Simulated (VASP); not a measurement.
# GaAs (P6_3mc) in VASP: electric field gradients with PBE

Aim: the electric field gradients of GaAs with PBE.

Program: VASP 6.6.1. These are calculated values, not measurements. Logs are shortened: lines on timing, memory, paths and dates and some standing lists are left out, and cuts for length are marked.

## 1. Starting point

Symmetry: P6_3mc, No. 186, hexagonal system. The conventional cell has a = 4.050 Å, b = 4.050 Å, c = 6.675 Å, α = 90.00°, β = 90.00°, γ = 120.00°. Ga (site symmetry 3m) is surrounded by 4 As at 2.48 to 2.50 Å. Around As (site symmetry 3m) lie 4 Ga at 2.48 to 2.50 Å.

Measurements of this composition are mostly on another form, of space group No. 216.

## 2. Electric field gradients, PBE

File INCAR:

```
SYSTEM = GaAs
PREC = Accurate
ENCUT = 520
EDIFF = 1E-8
ISMEAR = -1
SIGMA = 0.05
LREAL = .False.
LASPH = .True.
NELM = 100
ALGO = Normal
ISIF = 2
LWAVE = .False.
LCHARG = .False.
GGA = PE
LEFG = .True.
NBANDS = 26
```

File KPOINTS:

```
regular mesh
0
Gamma
  9 9 5
  0 0 0
```

File POSCAR:

```
GaAs
1.0
    4.0498532653      0.0000000000      0.0000000000
   -2.0249266326      3.5072758094      0.0000000000
    0.0000000000      0.0000000000      6.6748247152
Ga As
2 2
Direct
    0.3333333333      0.6666666667      0.0009522080
    0.6666666667      0.3333333333      0.5009522080
    0.3333333333      0.6666666667      0.3750477920
    0.6666666667      0.3333333333      0.8750477920
```

Potentials or basis: VASP PAW PBE potentials, release 64 (Ga_d, As).

Command:

```sh
cat potpaw_PBE.64/Ga_d/POTCAR potpaw_PBE.64/As/POTCAR > POTCAR
mpirun -np 1 vasp_std > vasp.out
```

OUTCAR:

```text
SYSTEM = GaAs
   PREC = Accurate
   ENCUT = 520
   EDIFF = 1E-8
   ISMEAR = -1
   LREAL = .False.
   LASPH = .True.
   NELM = 100
   ISIF = 2
   GGA = PE

 ion  position               nearest neighbor table
   1  0.333  0.667  0.001-   4 2.48   4 2.48   4 2.48   3 2.50
   2  0.667  0.333  0.501-   3 2.48   3 2.48   3 2.48   4 2.50
   3  0.333  0.667  0.375-   2 2.48   2 2.48   2 2.48   1 2.50
   4  0.667  0.333  0.875-   1 2.48   1 2.48   1 2.48   2 2.50

  LATTYP: Found a hexagonal cell.
 ALAT       =     4.0498532653
 C/A-ratio  =     1.6481645823

  Lattice vectors:

 A1 = (   4.0498532653,   0.0000000000,   0.0000000000)
 A2 = (  -2.0249266326,   3.5072758094,   0.0000000000)
 A3 = (   0.0000000000,   0.0000000000,   6.6748247152)

Analysis of symmetry for initial positions (statically):
=====================================================================
 Subroutine PRICEL returns:
 Original cell was already a primitive cell.

 Routine SETGRP: Setting up the symmetry group for a
 hexagonal supercell.

 Subroutine GETGRP returns: Found 12 space group operations
 (whereof  6 operations were pure point group operations)
 out of a pool of 24 trial point group operations.

The static configuration has the point symmetry C_3v.
 The point group associated with its full space group is C_6v.

Analysis of symmetry for dynamics (positions and initial velocities):
=====================================================================
 Subroutine PRICEL returns:
 Original cell was already a primitive cell.

 Routine SETGRP: Setting up the symmetry group for a
 hexagonal supercell.

 Subroutine GETGRP returns: Found 12 space group operations
 (whereof  6 operations were pure point group operations)
 out of a pool of 24 trial point group operations.

The dynamic configuration has the point symmetry C_3v.
 The point group associated with its full space group is C_6v.

 Subroutine INISYM returns: Found 12 space group operations
 (whereof  6 operations are pure point group operations),
 and found     1 'primitive' translations

----------------------------------------------------------------------------------------

                                     Primitive cell

  volume of cell :      94.8089

  direct lattice vectors                    reciprocal lattice vectors
     4.049853265  0.000000000  0.000000000     0.246922526  0.142560787  0.000000000
    -2.024926633  3.507275809  0.000000000     0.000000000  0.285121574  0.000000000
     0.000000000  0.000000000  6.674824715     0.000000000  0.000000000  0.149816668

  length of vectors
     4.049853265  4.049853265  6.674824715     0.285121574  0.285121574  0.149816668

  position of ions in fractional coordinates (direct lattice)
     0.333333333  0.666666667  0.000952208
     0.666666667  0.333333333  0.500952208
     0.333333333  0.666666667  0.375047792
     0.666666667  0.333333333  0.875047792

  ion indices of the primitive-cell ions
   primitive index   ion index
                 1           1
                 2           2
                 3           3
                 4           4

----------------------------------------------------------------------------------------

 KPOINTS: regular mesh

Automatic generation of k-mesh.
 Grid dimensions read from file:
 generate k-points for:    9    9    5

 Generating k-lattice:

  Cartesian coordinates                     Fractional coordinates (reciprocal lattice)
     0.027435836  0.015840087  0.000000000     0.111111111  0.000000000  0.000000000
     0.000000000  0.031680175  0.000000000     0.000000000  0.111111111  0.000000000
     0.000000000  0.000000000  0.029963334     0.000000000  0.000000000  0.200000000

  Length of vectors
     0.031680175  0.031680175  0.029963334

  Shift w.r.t. Gamma in fractional coordinates (k-lattice)
     0.000000000  0.000000000  0.000000000

 Subroutine IBZKPT returns following result:
 ===========================================

 Found     36 irreducible k-points:

 Following reciprocal coordinates:
            Coordinates               Weight
  0.000000  0.000000  0.000000      1.000000
  0.111111  0.000000  0.000000      6.000000
  0.222222  0.000000  0.000000      6.000000
  0.333333  0.000000  0.000000      6.000000
  0.444444  0.000000  0.000000      6.000000
  0.111111  0.111111  0.000000      6.000000
[... 16 lines left out ...]
  0.333333  0.222222  0.200000     24.000000
  0.333333  0.333333  0.200000      4.000000
 [... further k-points ...]
   k-points           NKPTS =     36   k-points in BZ     NKDIM =     36   number of bands    NBANDS=     26
   number of dos      NEDOS =    301   number of ions     NIONS =      4
   total plane-waves  NPLWV =  45000
   dimension x,y,z NGX =    30 NGY =   30 NGZ =   50
   dimension x,y,z NGXF=    60 NGYF=   60 NGZF=  100
   ions per type =               2   2
   NGX,Y,Z   is equivalent  to a cutoff of  12.31, 12.31, 12.45 a.u.
   NGXF,Y,Z  is equivalent  to a cutoff of  24.63, 24.63, 24.91 a.u.
 SYSTEM =  GaAs
   PREC   = accura    normal or accurate (medium, high low for compatibility)
   ISTART =      0    job   : 0-new  1-cont  2-samecut
   ICHARG =      2    charge: 1-file 2-atom 10-const
   ISPIN  =      1    spin polarized calculation?
   LNONCOLLINEAR =      F non collinear calculations
   LSORBIT =      F    spin-orbit coupling
   LASPH  =      T    aspherical Exc in radial PAW
   ENCUT  =  520.0 eV  38.22 Ry    6.18 a.u.   7.53  7.53 12.41*2*pi/ulx,y,z
   NELM   =    100;   NELMIN=  2; NELMDL= -5     # of ELM steps
   EDIFF  = 0.1E-07   stopping-criterion for ELM
   LREAL  =      F    real-space projection
   EDIFFG = 0.1E-06   stopping-criterion for IOM
   NSW    =      0    number of steps for IOM
   IBRION =     -1    ionic relax: 0-MD 1-quasi-New 2-CG
   NFREE  =      0    steps in history (QN), initial steepest desc. (CG)
   ISIF   =      2    stress and relaxation
   ISYM   =      2    0-nonsym 1-usesym 2-fastsym
   POTIM  = 0.5000    time-step for ionic-motion
   TEBEG  =    0.0;   TEEND  =   0.0 temperature during run
   PSTRESS=    0.0 pullay stress
   NELECT =      36.0000    total number of electrons
   NUPDOWN=      -1.0000    fix difference up-down
   EMIN   =  10.00;   EMAX   =-10.00  energy-range for DOS
   EFERMI =   0.00;   METHOD = LEGACY
   ISMEAR =    -1;   SIGMA  =   0.05  broadening in eV -4-tet -1-fermi 0-gaus
   EFERMI_NEDOS =   21; number of points for ismear=-14 and -15
   IALGO  =     38    algorithm
   IMIX   =      4    mixing-type and parameters
     AMIX     =   0.40;   BMIX     =  1.00
     AMIX_MAG =   1.60;   BMIX_MAG =  1.00
  volume/ion in A,a.u.               =      23.70       159.95
  Fermi-wavevector in a.u.,A,eV,Ry     =   1.185476  2.240224 19.120982  1.405353
  Thomas-Fermi vector in A             =   2.321669
   LORBIT       =      0    0 simple, 1 ext, 2 COOP (PROOUT), +10 PAW based schemes
   GGA     = PE    functional components
   LHFCALC =     F    Hartree Fock is set to
   AEXX    =    0.0000 exact exchange contribution
   IVDW    =     0    specifies the selected vdW correction
   LEPSILON=     F    determine dielectric tensor
   LRPA    =     F    only Hartree local field effects (RPA)
 non-spin polarized calculation
  energy-cutoff  :      520.00
  volume of cell :       94.81
 maximum number of plane-waves:      2587
 NGX is ok and might be reduce to    30
   NGX = 15   NGY = 15   NGZ = 25

 number of electron      35.9999988 magnetization

 Free energy of the ion-electron system (eV)
  ---------------------------------------------------
  ext. energy  EPLUGINS =         0.00000000
  ---------------------------------------------------
  free energy    TOTEN  =       -16.50279744 eV

  energy without entropy =      -16.50242686  energy(sigma->0) =      -16.50261215

 E-fermi :   3.6965     XC(G=0):  -9.3677

 val. band max:        3.5822799526   @ k =   0.0000   0.0000   0.0000
 cond. band min:       3.7552400315   @ k =   0.0000   0.0000   0.0000
 fundamental gap:      0.1729600788
 Fermi energy:         3.6964752341

 k-point     1 :       0.0000    0.0000    0.0000
  band No.  band energies     occupation
      1     -11.3058      2.00000
      2     -11.2413      2.00000
      3     -11.2386      2.00000
      4     -11.2386      2.00000
      5     -11.2279      2.00000
      6     -11.2279      2.00000
[... 18 lines left out ...]
     25       8.8942      0.00000
     26      10.7545      0.00000

 k-point     2 :       0.1111    0.0000    0.0000
  band No.  band energies     occupation
      1     -11.3093      2.00000
      2     -11.2476      2.00000
      3     -11.2387      2.00000
      4     -11.2362      2.00000
      5     -11.2249      2.00000
      6     -11.2249      2.00000
[... 18 lines left out ...]
     25       9.3581      0.00000
     26      10.5827      0.00000

 k-point     3 :       0.2222    0.0000    0.0000
  band No.  band energies     occupation
      1     -11.3178      2.00000
      2     -11.2688      2.00000
      3     -11.2333      2.00000
      4     -11.2307      2.00000
      5     -11.2175      2.00000
      6     -11.2171      2.00000
[... 18 lines left out ...]
     25       9.8706      0.00000
     26      10.5107      0.00000

 k-point     4 :       0.3333    0.0000    0.0000
  band No.  band energies     occupation
      1     -11.3269      2.00000
      2     -11.2917      2.00000
      3     -11.2277      2.00000
      4     -11.2259      2.00000
      5     -11.2096      2.00000
      6     -11.2084      2.00000
[... 18 lines left out ...]
     25      10.8065      0.00000
     26      11.2705      0.00000
[... 496 lines left out ...]
      1     -11.3238      2.00000
      2     -11.3022      2.00000
      3     -11.2253      2.00000
      4     -11.2217      2.00000
      5     -11.2102      2.00000
      6     -11.2095      2.00000
[... 18 lines left out ...]
     25      10.1577      0.00000
     26      11.0569      0.00000

 k-point    23 :       0.3333    0.2222    0.2000
  band No.  band energies     occupation
      1     -11.3247      2.00000
      2     -11.3128      2.00000
      3     -11.2248      2.00000
      4     -11.2168      2.00000
      5     -11.2087      2.00000
      6     -11.2073      2.00000
[... 18 lines left out ...]
     25      11.2114      0.00000
     26      11.2903      0.00000

 k-point    24 :       0.3333    0.3333    0.2000
  band No.  band energies     occupation
      1     -11.3198      2.00000
      2     -11.3198      2.00000
      3     -11.2255      2.00000
      4     -11.2110      2.00000
      5     -11.2110      2.00000
      6     -11.2080      2.00000
[... 18 lines left out ...]
     25      11.0177      0.00000
     26      11.0177      0.00000

 [... further k-points ...]

------------------------ aborting loop because EDIFF is reached ----------------------------------------

  FORCE on cell =-STRESS in cart. coord.  units (eV):
  Direction    XX          YY          ZZ          XY          YZ          ZX
  --------------------------------------------------------------------------------------
  -------------------------------------------------------------------------------------
  Total        0.0998057      0.0998057      0.1060192      0.0000000      0.0000000      0.0000000
  in kB        1.6866182      1.6866182      1.7916208      0.0000000      0.0000000      0.0000000
  external PRESSURE =       1.7216190 kB  Pullay stress =       0.0000000 kB

 VOLUME and BASIS-vectors are now :
 -----------------------------------------------------------------------------
  energy-cutoff  :      520.00
  volume of cell :       94.81
      direct lattice vectors                 reciprocal lattice vectors
     4.049853265  0.000000000  0.000000000     0.246922526  0.142560787  0.000000000
    -2.024926633  3.507275809  0.000000000     0.000000000  0.285121574  0.000000000
     0.000000000  0.000000000  6.674824715     0.000000000  0.000000000  0.149816668

 POSITION                                       TOTAL-FORCE (eV/Angst)
 -----------------------------------------------------------------------------------
     -0.00000      2.33818      0.00636         0.000000     -0.000000     -0.000231
      2.02493      1.16909      3.34377        -0.000000      0.000000     -0.000231
     -0.00000      2.33818      2.50338        -0.000000      0.000000      0.000231
      2.02493      1.16909      5.84079         0.000000     -0.000000      0.000231
 -----------------------------------------------------------------------------------
    total drift:                               -0.000000     -0.000001     -0.001320

  FREE ENERGIE OF THE ION-ELECTRON SYSTEM (eV)
  ---------------------------------------------------
  free  energy   TOTEN  =       -16.5027974429 eV

  energy  without entropy=      -16.5024268619  energy(sigma->0) =      -16.50261215

 Electric field gradients (V/A^2)
---------------------------------------------------------------------
 ion       V_xx      V_yy      V_zz      V_xy      V_xz      V_yz
---------------------------------------------------------------------
   1      -1.579    -1.575     3.154     0.003    -0.000     0.000
   2      -1.579    -1.575     3.154     0.003     0.000    -0.000
   3      -4.450    -4.451     8.901    -0.000     0.000    -0.000
   4      -4.450    -4.451     8.901    -0.000    -0.000     0.000
---------------------------------------------------------------------

 Electric field gradients after diagonalization (V/A^2)
 (convention: |V_zz| > |V_xx| > |V_yy|)
----------------------------------------------------------------------
 ion       V_xx      V_yy      V_zz     asymmetry (V_yy - V_xx)/ V_zz
----------------------------------------------------------------------
   1      -1.581    -1.573     3.154       0.003
   2      -1.581    -1.573     3.154       0.003
   3      -4.451    -4.450     8.901       0.000
   4      -4.451    -4.450     8.901       0.000
----------------------------------------------------------------------

           NMR quadrupolar parameters

 Cq : quadrupolar parameter    Cq=e*Q*V_zz/h
 eta: asymmetry parameters     (V_yy - V_xx)/ V_zz
 Q  : nuclear electric quadrupole moment in mb (millibarn)
----------------------------------------------------------------------
 ion       Cq(MHz)       eta       Q (mb)
----------------------------------------------------------------------
   1       0.008       0.003       1.000
   2       0.008       0.003       1.000
   3       0.022       0.000       1.000
   4       0.022       0.000       1.000
----------------------------------------------------------------------
```

Wall time 84 s (1 thread of Intel Xeon Platinum 8259CL at 2.50GHz (Skylake/Cascade Lake), shared host); peak memory 0.24 GiB.

What came out:

```yaml
Free_energy: -16.5028 eV
Pressure: 0.2 GPa
Band_gap_on_the_k_mesh: 0.17 eV, direct
```

Electric field gradients, principal values (V/Å²):
| atom | Vxx | Vyy | Vzz |
| --- | --- | --- | --- |
| 1 Ga | -1.573 | -1.581 | 3.154 |
| 2 Ga | -1.573 | -1.581 | 3.154 |
| 3 As | -4.450 | -4.451 | 8.901 |
| 4 As | -4.450 | -4.451 | 8.901 |
